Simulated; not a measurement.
input.yaml

```yaml
crystal:
  lattice:
    - [3.3894257859, 0.0, 0.0]
    - [-1.694712893, 2.9353288349, 0.0]
    - [0.0, 0.0, 11.1982796746]
  atoms:
    - { symbol: Sn, position: [0.0, 1.0, 0.0] }
    - { symbol: Sn, position: [0.0, 1.0, 0.5] }
    - { symbol: Sn, position: [0.3333333333, 0.6666666667, 0.25] }
    - { symbol: Sn, position: [0.6666666667, 0.3333333333, 0.75] }
hamiltonian:
  xc: pbe
  pseudopotentials:
    kind: paw
    paw:
      Sn: "pseudopotentials/Sn.paw"
basis:
  ecutwfc: 420
  fft_grid_basis: typed
kpoints:
  mp_grid: { grid: [14, 14, 4], shift: [0, 0, 0] }
magnetization:
  spin_polarized: false
scf:
  occupations: { method: fermi_dirac, width: 0.1 }
```

and its output:

```
Engine: dft, x86_64-unknown-linux-gnu
Pseudopotentials: kind: paw
Pseudopotential: Sn, paw, valence charge 14, recommended cutoff 420 eV (normal) 
Functional definition: PBE
  parameter kappa = 0.804
  parameter beta = 0.06672455060314922
  exchange = pbe_x(kappa = kappa, mu = beta*pi^2/3)
  correlation = pbe_c(beta = beta)
Crystal: 4 atoms, lattice volume = 111.413 Å³
Basis set: ecut = 420 eV, 2173 PW (Γ)
Bands: 32, of which v1, the nominal top of the filled ones, is band 28 counted from 1 (27 counted from 0)
Symmetry: 24 space group operations
Space group: P63/mmc (ITA 194), of the structure as read, at distance tolerance 4.8e-5 Å
k-points: 72 of 784
Non-local potential: Sn, projectors of the file, l = 0: 2, l = 1: 2, l = 2: 2, l = 3: 2
PAW form: soft (Blöchl's): semilocal exchange-correlation on the pseudo side does not see the compensation charge
PAW one-centre angular grid: Sn, 590 points (default); XC on 64 Gauss nodes
Initial density: superposition of atomic densities (neutral atoms: chi_scale 0, normalization atom), corrected by the library's trained network
Initial wavefunctions: pseudopotential atomic-orbital guess
Functional: x = pbe(κ = 0.804, μ = 0.2195149727645171), c = pbe(β = 0.06672455060314922)
SCF iter   1: F=—  HF=-24096.640750 eV  |F-HF|=—  |Δ(HF+E_count)|=         —  Δρ=8.72e-4  dr2=1.03e-3  ethr=1.77e-3  ⟨swp⟩=7.4  Hψ=20794  notcnv=0  defer=2
automatic band count: the SCF goes on with 36 bands, as 32 were too few: the levels above may hold too much charge
SCF iter   2: F=—  HF=-24096.638298 eV  |F-HF|=—  |Δ(HF+E_count)|=   2.45e-3  Δρ=6.63e-4  dr2=4.51e-4  ethr=1.84e-6  ⟨swp⟩=2.2  Hψ=5189  notcnv=0  defer=1
SCF iter   3: F=—  HF=-24096.638325 eV  |F-HF|=—  |Δ(HF+E_count)|=   2.70e-5  Δρ=3.65e-4  dr2=1.80e-4  ethr=8.06e-7  ⟨swp⟩=1.0  Hψ=2525  notcnv=0  defer=1
SCF iter   4: F=—  HF=-24096.638344 eV  |F-HF|=—  |Δ(HF+E_count)|=   1.92e-5  Δρ=1.43e-4  dr2=3.19e-5  ethr=3.21e-7  ⟨swp⟩=2.4  Hψ=4398  notcnv=0  defer=1
SCF iter   5: F=—  HF=-24096.638348 eV  |F-HF|=—  |Δ(HF+E_count)|=   4.42e-6  Δρ=6.23e-5  dr2=4.76e-6  ethr=5.70e-8  ⟨swp⟩=2.0  Hψ=2752  notcnv=0  defer=1
SCF iter   6: F=—  HF=-24096.638347 eV  |F-HF|=—  |Δ(HF+E_count)|=   1.74e-6  Δρ=1.06e-5  dr2=1.36e-7  ethr=8.50e-9  ⟨swp⟩=2.0  Hψ=4534  notcnv=0  defer=1
SCF iter   7: F=-24096.638347 eV  HF=-24096.638347 eV  |F-HF|=1.48e-8  |Δ(HF+E_count)|=   6.60e-8  Δρ=4.82e-6  dr2=1.30e-8  ethr=1.79e-10  ⟨swp⟩=3.0  Hψ=6221  notcnv=0
SCF 1 converged in 7 iterations: F = -24096.638347 eV  dr2 = 1.30e-8
SCF converged after 7 iterations
Free energy (F): -24096.638347 eV
Harris-Foulkes:  -24096.638347 eV  (|F-HF|=1.48e-8)
Internal energy: -24096.566995 eV  (E = F + TS)
E sigma→0 (E₀):  -24096.602671 eV
Entropy (-TS):   -0.071351 eV (-17.838 meV/atom)
Fermi energy:    10.542020 eV
--- Per-component energies (eV) ---
  E_band       = -341.664756
  E_kinetic    = 742.652461
  E_local      = -3362.010932  (includes V_loc(G=0)·N_el)
  E_nonlocal   = -131.099039
  E_hartree    = 2101.491651
  E_xc         = -1531.490119
  E_vxc        = -384.987784  (∫ρ·V_xc dr)
  E_paw        = -16537.908598  (= ΣΔE_a)
  E_vpaw       = -1409.210156  (= ΣTr[D̂ρ^β])
  E_aug_tail   = -0.000002  (compensation charges beyond the density's cutoff)
  E_ewald      = -5378.202417
  E_smearing   = -0.071351  (= −TS)
  E_closure    = -0.000000  (closes the sum)
  Σ components = -24096.638347   (vs F -24096.638347, Δ=0.00e0)
```

Launched by

```sh
dft run input.yaml --threads 1 --pin off --max-ram 3584MiB --backend cpu --events-out ev --progress --plain --runs-dir out
```

On 1 thread of Intel(R) Xeon(R) Platinum 8259CL CPU @ 2.50GHz (Skylake/Cascade Lake) (shared host) this took about 20 s of wall time and 20 s of CPU time.
